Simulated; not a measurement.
Level of theory: DFT PBE+D3(BJ), scalar-relativistic, plane waves, PAW. All cells share a 420 eV cutoff and Γ-centred k meshes spaced at most about 0.3 Å⁻¹ (about 0.25 or finer for metals, 2π included). No spin polarisation.

These are static total energies at zero pressure.

Compare these two cells of Mg2C, each relaxed at this level.

1. Space group P-3m1 (No. 164), trigonal, a = 3.488 Å, c = 4.618 Å. Around Mg lie 3 C at 2.22 Å and 3 Mg at 2.75 Å; C has 6 Mg at 2.22 Å.

2. Space group P6_3mc (No. 186), hexagonal, a = 3.691 Å, c = 6.994 Å. Mg on its first site is surrounded by 3 C at 2.21 Å, 3 Mg at 2.68 Å and 3 Mg at 2.84 Å; Mg on its second site is surrounded by 4 C at 2.36–2.48 Å, 3 Mg at 2.68 Å and 3 Mg at 2.84 Å; C is surrounded by 3 Mg at 2.21 Å and 4 Mg at 2.36–2.48 Å.

Task: Which would you expect to be lower, and how large is the difference?

Result: Cell 2 is lower, by 148 meV/atom. Cell 1 has the anti-cadmium iodide type, space group P-3m1 (No. 164), 16.2 Å³/atom and no gap on its mesh; cell 2 has space group P6_3mc (No. 186), 13.8 Å³/atom and a gap of 0.22 eV. Counting C atoms around Mg (those within 1.25 times the shortest such distance or 1.15 times the sum of covalent radii, 1.27 where that leaves under three; a slash parts the counts of unlike sites), cell 1 has Mg 3 and cell 2 has Mg 3/4. The denser one is the lower, and pressure would at first widen the difference. Even the lower one lies +0.38 eV/atom against the reference forms of the elements (uncorrected), so neither is stable at this level. Both come from invented guesses.

Kohn–Sham gaps at this level usually fall short of measured ones. Cells relaxed within their symmetry can be saddle points.
